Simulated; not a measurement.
Ribbons are cut from the relaxed SnSe monolayer (P3m1, bond 2.74 Å, gap on the mesh 2.26 eV); N counts dimer lines (armchair) or zigzag chains, and the edge energy is per length, the mean of both edges over the sheet.

These are results of DFT PBE, scalar-relativistic, plane waves, PAW, not measurements.

Cutoff 420 eV, Gaussian smearing of 0.05 eV, energies at zero smearing, symmetry of each start kept, collinear spin where a moment is listed.

Question: Order these by edge energy, lowest first.
A. zigzag, N = 4, edge spins started parallel
B. zigzag, N = 4
C. armchair, N = 5

Answer: C (0.116 eV/Å), A (0.181 eV/Å), B (0.185 eV/Å).

```tsv
start	atoms	k mesh	edge energy (eV/Å)	period (Å)	gap on the mesh (eV)	highest filled level or Fermi level under vacuum (eV)	size of the moment (μB per cell)
zigzag, N = 4, edge spins started parallel	8	1×1×14	0.181	3.881	0	4.76	0.76
zigzag, N = 4	8	1×1×14	0.185	3.873	0	4.83	-
armchair, N = 5	10	1×1×5	0.116	6.709	1.64	-	-
```

A dash: not computed, or not clear enough to read.

The gap is read on a mesh, which can miss the band edges, so it can be too wide.

Edges run without spin may have a lower magnetic state.

Time and hardware: 4 timed runs behind this (PBE cell relaxation; inputs of 2 to 10 atoms) took 20 s to 6.1 min of wall time each, on 4 threads of various Arm Neoverse and Intel Xeon processors. The hosts were shared, and the program was a development build.
